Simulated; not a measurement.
All numbers below come from DFT PBE, scalar-relativistic, plane waves, PAW. All cells share a 420 eV cutoff and Γ-centred k meshes spaced about 0.3 Å⁻¹ or finer (0.25 for metals, 2π included). No spin polarisation in the final relaxations.

Each of these unrelaxed guesses is relaxed in cell and atoms within its symmetry. A guess keeps its type if space group and coordination stay and the shape of the cell changes little (axis ratios within about 15 %, angles within 6°); the volume may change.

1. MgZn2TeSe2

Space group I-4m2 (No. 119). a = 4.090 Å, b = 4.090 Å, c = 17.400 Å, α = 90.00°, β = 90.00°, γ = 90.00°
```tsv
atom	site	symmetry	x	y	z
Mg	2a	-4m2	0.0000	0.0000	0.0000
Zn	4e	2mm.	0.5000	0.5000	0.1667
Te	2d	-4m2	0.5000	0.0000	0.2500
Se	4f	2mm.	0.0000	0.5000	0.0833
```

2. SnGe2N2

Space group C2/m (No. 12). a = 5.748 Å, b = 3.313 Å, c = 7.808 Å, α = 90.00°, β = 103.85°, γ = 90.00°
```
atom  site  symmetry       x       y       z
  Sn    2c       2/m  0.0000  0.0000  0.5000
  Ge    4i         m  0.7248  0.5000  0.1648
   N    4i         m  0.8968  0.5000  0.6953
```

3. B3N

Space group P-3m1 (No. 164). a = 4.250 Å, b = 4.250 Å, c = 4.100 Å, α = 90.00°, β = 90.00°, γ = 120.00°
```json
{"atom": "B", "site": "6i", "symmetry": ".m.", "x": "0.1370", "y": "0.2740", "z": "0.1750"}
{"atom": "N", "site": "2d", "symmetry": "3m.", "x": "0.3333", "y": "0.6667", "z": "0.2000"}
```

4. Cd3Se2

Space group P4/nmm:1 (No. 129). a = 3.879 Å, b = 3.879 Å, c = 17.317 Å, α = 90.00°, β = 90.00°, γ = 90.00°
```csv
atom,site,symmetry,x,y,z
Cd,2c,4mm,0.5000,0.0000,0.0440
Cd,2c,4mm,0.5000,0.0000,0.2445
Cd,2c,4mm,0.5000,0.0000,0.6645
Se,2c,4mm,0.5000,0.0000,0.4392
Se,2c,4mm,0.5000,0.0000,0.8544
```

5. TePd2Se5

Space group P-3m1 (No. 164). a = 3.850 Å, b = 3.850 Å, c = 15.300 Å, α = 90.00°, β = 90.00°, γ = 120.00°
| atom | site | symmetry | x | y | z |
| --- | --- | --- | --- | --- | --- |
| Te | 1a | -3m. | 0.0000 | 0.0000 | 0.0000 |
| Pd | 2d | 3m. | 0.6667 | 0.3333 | 0.6000 |
| Se | 2d | 3m. | 0.6667 | 0.3333 | 0.9000 |
| Se | 1b | -3m. | 0.0000 | 0.0000 | 0.5000 |
| Se | 2d | 3m. | 0.3333 | 0.6667 | 0.7000 |

Question: Which guesses survive the relaxation?

Answer: Guesses 1, 3 and 5 keep their type.

```csv
guess,kept,start group,end group,V start (Å³/atom),V end,"b/a and c/a, end over start",nearest neighbours start,nearest neighbours end
1,yes,I-4m2,I-4m2,24.3,26.6,"1.00, 0.99","Mg 4, Se 4, Te 4, Zn 4","Mg 4, Se 4, Te 4, Zn 4"
2,no,C2/m,C2/m,14.4,15.1,"0.97, 1.21","Ge 3, N 6, Sn 6","Ge 3, N 3, Sn 10"
3,yes,P-3m1,P-3m1,8.0,8.9,"1.00, 1.13","B 1, N 3","B 1, N 3"
4,no,P4/nmm,P4/nmm,26.1,25.0,"1.00, 0.87","Cd 9/10, Se 9/10","Cd 5/6, Se 6"
5,yes,P-3m1,P-3m1,24.6,23.8,"1.00, 0.96","Pd 6, Se 3/6, Te 6","Pd 6, Se 3/6, Te 6"
```

Neighbours count within 15 % of an atom's shortest distance; end groups are read at 0.02 Å (0.05 Å in metals).

No dispersion correction is applied, so the spacing and binding between layers, chains or molecules are poorly described (B3N P-3m1, TePd2Se5 P-3m1). These runs have no spin–orbit coupling, which can matter for Te. With atoms moved at random, MgZn2TeSe2 I-4m2 came back. Without a clear test, and held by symmetry: SnGe2N2 C2/m, B3N P-3m1, Cd3Se2 P4/nmm and TePd2Se5 P-3m1.

In counts of neighbours, a slash parts the counts of unlike sites.

Timing: 10 of the runs behind this (PBE cell relaxation; inputs of 5 to 10 atoms) took 14 s to 7.8 min of wall time each (median 2.9 min), on one thread of Arm Neoverse V1 or Arm Neoverse V2. Launch command: `dft run input.yaml --threads 1 --pin off --max-ram 2560MiB --backend cpu --events-out ev --progress --plain --runs-dir out`. The hosts were shared, and the program was a development build.
